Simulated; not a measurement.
All numbers below come from DFT PBE+D3(BJ), scalar-relativistic, plane waves, PAW. The final run on the 2-atom cell used 420 eV, a Γ-centred 12×12×10 mesh, 0.02 eV smearing and no spin polarisation.

Energies over the elements count from the elements' standard structures at the same level (Cl₂, H₂ as molecules), with no fitted energy shifts.

Task: Suggest a trial structure for a hexagonal semiconductor with formula HCl, with a gap near 2.5 eV, a formation energy near −0.27 eV/atom and a density near 1.4 g/cm³, in a cell of 2 atoms. Its symmetry should be P6/mmm (No. 191).

Result: HCl, space group P6/mmm (No. 191). H is surrounded by 2 Cl at 1.53 Å; Cl has 2 H at 1.53 Å.

```yaml
crystal:
  lattice:
    - [3.96628, 0.00000, 0.00000]
    - [-1.98314, 3.43490, 0.00000]
    - [0.00000, 0.00000, 3.06716]
  atoms:
    - { symbol: H, position: [0.00000, 0.00000, 0.00000] }
    - { symbol: Cl, position: [0.00000, 0.00000, 0.50000] }
```

- Volume per atom: 20.9 Å³
- Density: 1.4 g/cm³
- Formation energy: −0.272 eV/atom
- Gap on the 12×12×10 mesh of the 2-atom cell: 2.48 eV

It was reached by relaxing an invented guess, and it needn't be the stable form of this composition. Other answers may fit too; this one was computed.

Kohn–Sham gaps at this level usually fall short of measured ones. With hydrogen, zero-point motion can shift formation energies by some tens of meV/atom. Symmetry constrained the relaxation, so the result can be a saddle point.

Wall-clock times with 2 atoms in the input, where recorded: PBE+D3(BJ) single point, 1.8 s; PBE+D3(BJ) cell relaxation (3 runs), 4.4 to 39 s each. They ran on one thread of AMD EPYC (Zen 3). Launch command: `dft run input.yaml --threads 1 --pin off --max-ram 2560MiB --backend cpu --events-out ev --progress --plain --runs-dir out`. The times give a sense of scale, and aren't a controlled comparison. The hosts were shared, so the times are rough. The program was a development build.
